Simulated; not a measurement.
YPO4: a bulk modulus from differences

The cell was reached from a generator's guess, though it ends in a space group that the part of the Crystallography Open Database at hand lists for this formula.

Computed with an electronic-structure code, DFT PBE, scalar-relativistic, plane waves, PAW. Settings of the last relaxation (12-atom cell): 420 eV, 6×6×6 k points, Gaussian smearing of 0.02 eV, no spin polarisation.

```
CELL_PARAMETERS angstrom
-3.48861 3.48861 3.02705
3.48861 -3.48861 3.02705
3.48861 3.48861 -3.02705
ATOMIC_POSITIONS crystal
Y 0.75000 0.25000 0.50000
Y 0.00000 0.00000 0.00000
P 0.25000 0.75000 0.50000
P 0.50000 0.50000 0.00000
O 0.08922 0.76330 0.67408
O 0.08922 0.41514 0.32592
O 0.58486 0.91078 0.67408
O 0.23670 0.91078 0.32592
O 0.66078 0.48670 0.82592
O 0.66078 0.83486 0.17408
O 0.16514 0.33922 0.82592
O 0.51330 0.33922 0.17408
```

The cell was set to several volumes, with shape and atoms relaxed at each where symmetry leaves them free. Pressure is positive in compression, and energies count from the lowest row.

```tsv
row	V (Å³/atom)	P (GPa)	ΔE (meV/atom)	gap on mesh (eV)
1	10.807	23.32	93.1	6.45
2	11.175	?	?	?
3	11.543	9.36	19.9	6.16
4	11.912	4.17	4.6	6.03
5	12.280	-0.03	0.0	5.89
6	12.649	-3.40	4.1	5.73
7	13.017	-5.99	15.0	5.54
8	13.508	-8.43	37.3	5.31
```

**Question.** Find B = −V·ΔP/ΔV from rows 4 and 6 and from rows 1 and 3, and from the two its slope B′ and its value B0 at zero pressure.

**Answer.** Rows 4 and 6 give −(11.912 + 12.649)/2 × (-3.40 − (4.17))/(12.649 − 11.912) = 126.1 GPa at a mean pressure of 0.39 GPa. Rows 1 and 3 give −(10.807 + 11.543)/2 × (9.36 − (23.32))/(11.543 − 10.807) = 212.0 GPa at a mean pressure of 16.34 GPa. So B′ = (212.0 − 126.1)/(16.34 − (0.39)) = 5.39 and B0 = 126.1 − 5.39 × (0.39) = 124.0 GPa. A third-order Birch–Murnaghan fit to all the energies gives B0 = 123.1 GPa and B′ = 6.4.

**Question.** Estimate the pressure and energy of row 2.

**Answer.** From row 5, V0 = 12.280 × (1 + (-0.03)/124.0) = 12.277 Å³/atom. Murnaghan's form P = (B0/B′)·[(V0/V)^B′ − 1] gives (124.0/5.39) × [(12.277/11.175)^5.39 − 1] = 15.19 GPa; the computed pressure is 15.69 GPa, so the estimate is off by -0.50 GPa. The work of compression from row 3, with the mean of the two pressures, gives ΔE = 19.9 + (15.19 + 9.36)/2 × (11.543 − 11.175)/160.2 × 1000 = 48.1 meV/atom (1 eV/Å³ = 160.2 GPa); the computed value is 48.5 meV/atom.

**Question.** Fit the gap against pressure through the other rows and estimate it at the computed pressure of row 2.

**Answer.** Over the 7 rows the mean pressure is 2.7143 GPa and the mean gap is 5.873 eV. The sums of products of deviations are S_xx = 715.8 and S_xy = 24.03, so the slope is 24.03/715.8 = 0.03357 (r = 0.95, rms misfit 0.11 eV). At 15.69 GPa the line gives 5.873 + (0.03357) × (15.69 − 2.7143) = 6.31 eV. The computed value is 6.31 eV, so the line is off by 0.00 eV, no more than the largest miss among the fitted rows (0.19 eV). The rows follow a line poorly: the gap bends, or the lowest transition changes along the series.

Kohn–Sham gaps at this level usually fall short of measured ones. All volumes keep the k mesh of the relaxed cell. A later test with randomly moved atoms came back to the same energy, though modes that don't fit the test's cell weren't probed.

Wall-clock times with 12 atoms in the input, where recorded: PBE cell relaxation (2 runs), 76 s to 2.8 min each; PBE fixed-volume relaxation (7 runs), 95 s to 2.7 min each. They ran on one thread of Arm Neoverse N1. Launch command: `dft run input.yaml --threads 1 --pin off --max-ram 2560MiB --backend cpu --events-out ev --progress --plain --runs-dir out`. Each time covers all that its run computed. The hosts were shared, so the times are rough. The program was a development build.
